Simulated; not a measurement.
## Infrared modes and screening in SrHfN₂ (ordering on wurtzite)

Perturbation theory with PBEsol on the PBEsol cell, ground state and force constants on a 6×6×4 mesh. Simulation only: spin-unpolarised, and no claim that this is the phase found in nature.

It is trigonal, P3m1 (No. 156); a = 3.660 Å, c = 6.157 Å in the conventional setting, 17.86 Å³ an atom. Sr is surrounded by 4 N at 2.35–2.72 Å; Hf is surrounded by 4 N at 1.91–2.17 Å; N is surrounded by 3 Hf at 2.17 Å and 1 Sr at 2.72 Å; N is surrounded by 1 Hf at 1.91 Å and 3 Sr at 2.35 Å.

```cif
data_structure
_symmetry_space_group_name_H-M 'P3m1'
_symmetry_Int_Tables_number 156
_cell_length_a 3.6604
_cell_length_b 3.6604
_cell_length_c 6.1572
_cell_angle_alpha 90.000
_cell_angle_beta 90.000
_cell_angle_gamma 120.000
_cell_volume 71.44
loop_
_atom_site_label
_atom_site_type_symbol
_atom_site_symmetry_multiplicity
_atom_site_Wyckoff_symbol
_atom_site_fract_x
_atom_site_fract_y
_atom_site_fract_z
_atom_site_occupancy
Sr1 Sr 1 b 0.33333 0.66667 0.98764 1
Hf1 Hf 1 c 0.66667 0.33333 0.51145 1
N1 N 1 b 0.33333 0.66667 0.42948 1
N2 N 1 c 0.66667 0.33333 0.82143 1
```

Optical modes without the longitudinal term:
```json
{"ω (cm⁻¹)": "100", "degeneracy": "2", "IR intensity, summed over the level ((D/Å)²/amu)": "0.07"}
{"ω (cm⁻¹)": "194", "degeneracy": "1", "IR intensity, summed over the level ((D/Å)²/amu)": "2.03"}
{"ω (cm⁻¹)": "390", "degeneracy": "1", "IR intensity, summed over the level ((D/Å)²/amu)": "4.62"}
{"ω (cm⁻¹)": "429", "degeneracy": "2", "IR intensity, summed over the level ((D/Å)²/amu)": "11.47"}
{"ω (cm⁻¹)": "458", "degeneracy": "2", "IR intensity, summed over the level ((D/Å)²/amu)": "49.38"}
{"ω (cm⁻¹)": "787", "degeneracy": "1", "IR intensity, summed over the level ((D/Å)²/amu)": "14.29"}
```

All optical modes at Γ are real, from 100 to 787 cm⁻¹ without the longitudinal term; this says nothing of other wave vectors. With the long-range field the highest mode reaches 836 cm⁻¹. Of the real levels 6 are infrared active, the strongest at 458 cm⁻¹.

ε∞: 5.99 along x and y, 5.78 along z. With the ions relaxed, ε⁰ is 10.5 along x and y, 9.0 along z. Born charges, averaged over directions: Sr +2.29, Hf +3.05, N -2.77 to -2.57 e.

For comparison, on the r2SCAN cell the mean ε∞ is 5.31 with r2SCAN (ground state on 6×6×4; least gap 1.91 eV in its run on 12×12×4 and the special points), 5.75 with PBE (ground state on 6×6×4; least gap 1.57 eV in its run on 12×12×4 and the special points).

Spin-orbit coupling is left out.

Cost: 8 timed runs behind this needed 16 s to 3 min of wall time each (median 87 s), on 2 threads of Arm Neoverse V1. For example: PBE band structure (4 atoms), 16 s; r2SCAN single point (4 atoms), 22 s; PBEsol relaxation (4 atoms), 52 s; PBE relaxation (4 atoms), 94 s; r2SCAN relaxation (4 atoms), 1.9 min; PBEsol phonon run, 2 min. Launch command: `dft run input.yaml --threads 2 --pin off --max-ram 2211MiB --backend cpu --events-out ev --progress --plain --runs-dir out`. This isn't a like-for-like benchmark. The hosts were shared, so the times are rough. The program was a development build.
